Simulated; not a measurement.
## Energy ranking of SnPb₃O₄ structures

Computed with DFT PBE, scalar-relativistic, plane waves, PAW. All cells share a 420 eV cutoff and Γ-centred k meshes spaced at most about 0.3 Å⁻¹ (2π included). No spin polarisation.

Formation energies are uncorrected and refer to the elements' standard structures at the same level (O₂ as a molecule). The references include grey tin.

All energies are static (0 K, no zero-point motion). Only the structures computed here compete, so a lower one can exist. Weakly bound directions are ill-defined at this level, which has no dispersion term (I4mm, P4mm at 21.8 Å³/atom), and this can change margins and order among such cells. Spin–orbit coupling, which can matter for Pb, is left out. Kohn–Sham gaps at this level usually fall short of measured ones. The missing spin–orbit coupling can work the other way here.

Invented guesses were relaxed alike, and ends that match in structure were merged. ΔE counts from the first row. Coordination counts O atoms around Pb and Sn (those within 1.25 times the shortest such distance or 1.15 times the sum of covalent radii). The ends were matched against large subsets of the Crystallography Open Database and the Materials Project, so a missing match doesn't prove that a structure is unreported.

```
#                    reached from  type and space group  atoms  Å³/atom  coordination  ΔE (meV/atom)  gap on mesh (eV)  in databases
1  Pb/Sn ordered on a cell of PbO        I4mm (No. 107)      8     21.7    Sn 4, Pb 4              0              1.33      no match
2  Pb/Sn ordered on a cell of PbO         P4mm (No. 99)      8     21.8    Sn 4, Pb 4              1              1.33      no match
3  Pb/Sn ordered on a cell of PbO         P4mm (No. 99)      8     21.8    Sn 4, Pb 4             13              1.48      no match
```

The first two are tied within the noise. The first: Space group I4mm (No. 107), tetragonal, a = 5.661 Å, c = 10.839 Å. Sn has 4 O at 2.23 Å; Pb on a site of symmetry 2mm has 4 O at 2.36 Å; around Pb on a site of symmetry 4mm lie 4 O at 2.37 Å; around O lie 1 Sn at 2.23 Å, 3 Pb at 2.36–2.37 Å and 4 O at 2.77–2.89 Å. Its energy over the elements is −1.147 eV/atom. Whether it is stable depends on the other phases of the system, which aren't compared here. An observed structure of this formula, if there is one, may be missing.

Space group I4mm (No. 107). a = 5.661 Å, b = 5.661 Å, c = 10.839 Å, α = 90.00°, β = 90.00°, γ = 90.00°
| atom | site | symmetry | x | y | z |
| --- | --- | --- | --- | --- | --- |
| Sn | 2a | 4mm | 0.5000 | 0.5000 | 0.3506 |
| Pb | 4b | 2mm. | 0.0000 | 0.5000 | 0.1382 |
| Pb | 2a | 4mm | 0.0000 | 0.0000 | 0.3627 |
| O | 8c | ..m | 0.7446 | 0.7446 | 0.2526 |

The second: Space group P4mm (No. 99), tetragonal, a = 5.657 Å, c = 5.457 Å. Sn has 4 O at 2.23 Å; around Pb on a site of symmetry 2mm lie 4 O at 2.35 Å; Pb on a site of symmetry 4mm has 4 O at 2.37 Å; O is surrounded by 1 Sn at 2.23 Å, 3 Pb at 2.35–2.37 Å and 4 O at 2.77–2.88 Å. Counting O atoms around Pb and Sn, the first and the second both have Sn 4, Pb 4. Shaken at random and relaxed again, row 1 came back. Shaken at random and relaxed again, row 3 came back. Cells without such a test can be saddle points.

Space group P4mm (No. 99). a = 5.657 Å, b = 5.657 Å, c = 5.457 Å, α = 90.00°, β = 90.00°, γ = 90.00°
```
atom  site  symmetry       x       y       z
  Sn    1a       4mm  0.0000  0.0000  0.8006
  Pb    2c      2mm.  0.0000  0.5000  0.2223
  Pb    1b       4mm  0.5000  0.5000  0.7749
   O    4d       ..m  0.7548  0.7548  0.9950
```
